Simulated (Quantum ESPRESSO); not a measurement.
# ZrB in Quantum ESPRESSO: the effect of pseudo set

ZrB:

```
Zr B
1.0
     3.30629    0.00000    0.00000
     0.00000    3.35484    0.00000
     0.00000    0.00000    2.94334
Zr B
1 1
Direct
  0.00000 0.50000 0.14302
  0.50000 0.00000 0.76847
```

The cell was built by a generator and needn't be a form met in nature.

Alike in all runs:

- Program: Quantum ESPRESSO 7.5
- Task: phonons
- Functional: PBE
- k mesh: 8 × 8 × 9
- Occupations: cold, width 0.2 eV
- Spin: no spin polarisation

Each run relaxes the cell or the atoms first.

```csv
pseudo set,cutoff,highest phonon frequency (cm⁻¹)
GBRV 1.5 PBE,612 eV,244
SPMS 1.0 PBE,925 eV,247
JTH 2.0 PBE,707 eV,245
SG15 PBE 1.2,952 eV,?
SSSP 1.3 efficiency PBE,748 eV,246
PseudoDojo 0.4.1 SR PBE standard,1034 eV,246
PseudoDojo 0.4 SR PBE stringent,1034 eV,246
```

Task: What does the run with pseudo set SG15 PBE 1.2 give?

Result: Highest phonon frequency 239 cm⁻¹.

Caveats: the mesh is thin for the phonons of a metal; the cell is more than 3 GPa from zero pressure, which shifts response properties; the cell relaxed to another space group than the one typed.

Time and hardware: 7 timed runs behind this (PBE phonon) needed 2.5 to 3.9 min of wall time each (median 3.8 min), on 4 MPI ranks of Arm Neoverse V2. The hosts were shared with other jobs, which can slow a run.
